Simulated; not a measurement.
# A sheet of MoS2 under strain

A free-standing layer, 3 atoms in a cell of 3.136 × 3.136 Å at 120° (1T type), 3.22 Å between its outer nuclei, built from a prototype, its stability not tested in these runs. The program: PBE+D3(BJ), PAW, 420 eV, 18×18×1 mesh. It is strained by x per cent equally along both axes, atoms relaxed; y is the tensile stress along x per length. The small cell can't ripple, as a free sheet would under compression.

| x (%) | y (N/m) | vacuum level over E_F (eV) |
| --- | --- | --- |
| -4.0 | -5.71 | 5.12 |
| -2.0 | -2.33 | 5.08 |
| 0.0 | 0.00 | 5.06 |
| 2.0 | 1.58 | 5.09 |
| 4.0 | 3.23 | 5.14 |
| 7.0 | ? | ? |

Fit y = c1 x + c2 x² to the other rows, give the stiffness, and predict the missing row.

Least squares on the rows shown. y = 1.089 x − 0.07846 x². The stiffness C11 + C12 is 100 c1 = 109 N/m. The two rows next to zero alone give 98 N/m, the better figure for small strains. With a term in x³ added, the coefficient of x becomes 0.9308, 15 % less, which shows how far this figure hangs on the form. At x = 7.0 the fit asked for gives 3.78 N/m. The run gave 5.23 N/m, so the fit is 1.45 N/m too low, 13 % of the span of the series, against an rms of 0.18 N/m on the fitted rows. The row lies outside the fitted range. With a term in x³ added, a fit to the same known rows predicts 6.67 N/m, which misses by about as much or more on the other side: the known rows don't fix the higher terms. The parabola turns at x = 6.9, between the two outer rows, which can neither show nor exclude a turn there.

In the withheld run the vacuum level lies 5.27 eV over E_F.

Wall-clock times with 3 atoms in the input, where recorded: PBE+D3(BJ) cell relaxation, 16 s on 2 threads of Intel Xeon 6975P-C (Granite Rapids); PBE+D3(BJ) relaxation (5 runs), 24 to 44 s each on 2 threads of Intel Xeon Platinum 8259CL (Skylake/Cascade Lake). Launch command: `dft run input.yaml --threads 2 --pin off --max-ram 5120MiB --backend cpu --events-out ev --progress --plain --runs-dir out`. This isn't a like-for-like benchmark. The hosts were shared, and the program was a development build.
